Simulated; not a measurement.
Input, command and steps of a relaxation.

```yaml
crystal:
  lattice:
    - [3.7301405568, 0.0, 0.0]
    - [-1.8650702784, 3.2303964819, 0.0]
    - [0.0, 0.0, 8.5455723356]
  atoms:
    - { symbol: Hf, position: [0.7198, 0.0, 0.6666666667] }
    - { symbol: Hf, position: [0.0, 0.7198, 0.3333333333] }
    - { symbol: Hf, position: [0.2802, 0.2802, 0.0] }
    - { symbol: Si, position: [0.4889, 0.0, 0.1666666667] }
    - { symbol: Si, position: [0.0, 0.4889, 0.8333333333] }
    - { symbol: Si, position: [0.5111, 0.5111, 0.5] }
basis:
  ecutwfc: 420
kpoints:
  mp_grid: { grid: [6, 6, 2] }
hamiltonian:
  xc: pbe
scf:
  occupations: { method: gaussian, width: 0.1 }
  lower_state_search: "off"
output:
  forces: true
  stress: true
  eigenvalues: true
relax:
  adjacent_minimum: "off"
  f_tol: 0.04
  max_steps: 70
  cell: { stress_tol: 0.4 }
```

```bash
dft run input.yaml --threads 1 --pin off --max-ram 2560MiB --backend cpu --events-out ev --progress --plain --runs-dir out
```

Computed with DFT PBE, scalar-relativistic, plane waves, PAW.

Of 7 frames 7 are shown, positions in Å and forces in eV/Å; the SCF threshold varies from step to step. Steps run on the plane waves of an earlier cell, with a Pulay correction in the pressure. The basis is chosen afresh for the last frame, the zero of the energies, and at times for earlier ones too; energy and pressure step there, also at an unchanged geometry.

```xyz
6
Lattice="3.7301 0.0000 0.0000 -1.8651 3.2304 0.0000 0.0000 0.0000 8.5456" Properties=species:S:1:pos:R:3:forces:R:3 pbc="T T T" step=1 free_energy_over_end_meV_per_atom=1672.64 pressure_GPa=39.57
Hf    2.6850    0.0000    5.6970   -0.4576    0.0000    0.0000
Hf   -1.3425    2.3252    2.8485    0.2288   -0.3963    0.0000
Hf    0.5226    0.9052    0.0000    0.2288    0.3963    0.0000
Si    1.8237    0.0000    1.4243   10.2662    0.0000    0.0000
Si   -0.9118    1.5793    7.1213   -5.1331    8.8908    0.0000
Si    0.9532    1.6511    4.2728   -5.1331   -8.8908    0.0000
6
Lattice="3.7667 0.0000 0.0000 -1.8833 3.2620 0.0000 0.0000 0.0000 8.8339" Properties=species:S:1:pos:R:3:forces:R:3 pbc="T T T" step=2 free_energy_over_end_meV_per_atom=679.02 pressure_GPa=18.02
Hf    2.6961    0.0000    5.8893    0.0033    0.0000    0.0000
Hf   -1.3480    2.3349    2.9446   -0.0016    0.0028    0.0000
Hf    0.5353    0.9272    0.0000   -0.0016   -0.0028    0.0000
Si    2.0384    0.0000    1.4723    6.0158    0.0000    0.0000
Si   -1.0192    1.7653    7.3616   -3.0079    5.2098    0.0000
Si    0.8641    1.4967    4.4169   -3.0079   -5.2098    0.0000
6
Lattice="3.7999 0.0000 0.0000 -1.9000 3.2908 0.0000 0.0000 0.0000 8.8837" Properties=species:S:1:pos:R:3:forces:R:3 pbc="T T T" step=3 free_energy_over_end_meV_per_atom=215.55 pressure_GPa=8.11
Hf    2.7342    0.0000    5.9225   -0.4571    0.0000    0.0000
Hf   -1.3671    2.3679    2.9612    0.2285   -0.3958    0.0000
Hf    0.5328    0.9229    0.0000    0.2285    0.3958    0.0000
Si    2.2548    0.0000    1.4806    2.7915    0.0000    0.0000
Si   -1.1274    1.9527    7.4031   -1.3957    2.4175    0.0000
Si    0.7726    1.3382    4.4419   -1.3957   -2.4175    0.0000
6
Lattice="3.8552 0.0000 0.0000 -1.9276 3.3387 0.0000 0.0000 0.0000 8.6710" Properties=species:S:1:pos:R:3:forces:R:3 pbc="T T T" step=4 free_energy_over_end_meV_per_atom=38.90 pressure_GPa=4.15
Hf    2.6825    0.0000    5.7807   -0.7559    0.0000    0.0000
Hf   -1.3413    2.3231    2.8903    0.3779   -0.6546    0.0000
Hf    0.5863    1.0155    0.0000    0.3779    0.6546    0.0000
Si    2.4908    0.0000    1.4452    0.3507    0.0000    0.0000
Si   -1.2454    2.1571    7.2258   -0.1753    0.3037    0.0000
Si    0.6822    1.1816    4.3355   -0.1753   -0.3037    0.0000
6
Lattice="3.8295 0.0000 0.0000 -1.9147 3.3164 0.0000 0.0000 0.0000 9.0983" Properties=species:S:1:pos:R:3:forces:R:3 pbc="T T T" step=5 free_energy_over_end_meV_per_atom=1.08 pressure_GPa=-0.61
Hf    2.5575    0.0000    6.0655   -0.0280    0.0000    0.0000
Hf   -1.2787    2.2148    3.0328    0.0140   -0.0243    0.0000
Hf    0.6360    1.1016    0.0000    0.0140    0.0243    0.0000
Si    2.5500    0.0000    1.5164    0.0097    0.0000    0.0000
Si   -1.2750    2.2083    7.5819   -0.0048    0.0084    0.0000
Si    0.6398    1.1081    4.5491   -0.0048   -0.0084    0.0000
6
Lattice="3.8314 0.0000 0.0000 -1.9157 3.3181 0.0000 0.0000 0.0000 9.0359" Properties=species:S:1:pos:R:3:forces:R:3 pbc="T T T" step=6 free_energy_over_end_meV_per_atom=0.67 pressure_GPa=0.06
Hf    2.5542    0.0000    6.0239   -0.0010    0.0000    0.0000
Hf   -1.2771    2.2120    3.0120    0.0005   -0.0009    0.0000
Hf    0.6386    1.1061    0.0000    0.0005    0.0009    0.0000
Si    2.5545    0.0000    1.5060   -0.0027    0.0000    0.0000
Si   -1.2773    2.2123    7.5299    0.0013   -0.0023    0.0000
Si    0.6384    1.1058    4.5179    0.0013    0.0023    0.0000
6
Lattice="3.8314 0.0000 0.0000 -1.9157 3.3181 0.0000 0.0000 0.0000 9.0359" Properties=species:S:1:pos:R:3:forces:R:3 pbc="T T T" step=7 free_energy_over_end_meV_per_atom=0.00 pressure_GPa=0.08
Hf    2.5542    0.0000    6.0239   -0.0010    0.0000    0.0000
Hf   -1.2771    2.2120    3.0120    0.0005   -0.0009    0.0000
Hf    0.6386    1.1061    0.0000    0.0005    0.0009    0.0000
Si    2.5545    0.0000    1.5060   -0.0027    0.0000    0.0000
Si   -1.2773    2.2123    7.5299    0.0014   -0.0024    0.0000
Si    0.6384    1.1058    4.5179    0.0014    0.0024    0.0000
```

The start puts this composition into another compound's structure type, which needn't suit it. At the end the space group is R-3m (tolerance 0.05 Å).

The run took 61 s on 1 thread of Arm Neoverse V1, on a shared host, peak memory 0.37 GiB.

The k mesh is coarse. Spin–orbit coupling is left out, which can shift energies with elements as heavy as these.